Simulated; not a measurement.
## Notes on TiB

```yaml
crystal:
  lattice:
    - [3.12002, 0.00000, 0.00000]
    - [1.56001, -4.11138, 0.00000]
    - [0.00000, 0.00000, -2.99924]
  atoms:
    - { symbol: B, position: [0.44000, 0.12000, 0.75000] }
    - { symbol: B, position: [0.56000, 0.88000, 0.25000] }
    - { symbol: Ti, position: [0.14600, 0.70800, 0.75000] }
    - { symbol: Ti, position: [0.85400, 0.29200, 0.25000] }
```

Method: PBE, collinear spin; PAW, plane waves to 420 eV, 6×6×6 Γ-centred mesh, methfessel-paxton occupations (width 0.0833 eV), atoms fixed.

The state carries no moments; the state need not be the lowest.

Task: What is the formation energy?

Result: -0.76 eV an atom against the elements' usual phases (free molecules for gases, crystals otherwise, with no correction for O₂ or N₂), so it is bound against them; other compounds may still compete. Relaxing would lower it.

Task: Is the cell too large or too small?

Result: The pressure is 25.0 GPa (compression positive), so with the atoms held at these fractions the cell would first expand. The principal stresses 19.2, 24.7, 31.2 GPa differ, so its shape would change too.

Task: Which atom feels the largest force, and which way?

Result: The largest is on B2 (and as large on other atoms): 0.18 eV/Å, components (0.00, -0.18, 0.00). It makes 57° with the line to a nearest neighbour, B1 at 1.80 Å.

Task: Metal or insulator?

Result: It is a metal, with about 2.5 states/eV a cell as the mean within 0.25 eV of the Fermi level, mostly Ti d (86 %).

Origin: a known structure type with other elements, at an estimated volume, so it need not be a known compound. Caveats: the k mesh is coarse if the cell is a metal; atoms or cell far from equilibrium.

Run time: the run behind this (4 atoms in its input) needed 47 s on one thread (processor not recorded). The program was a development build.
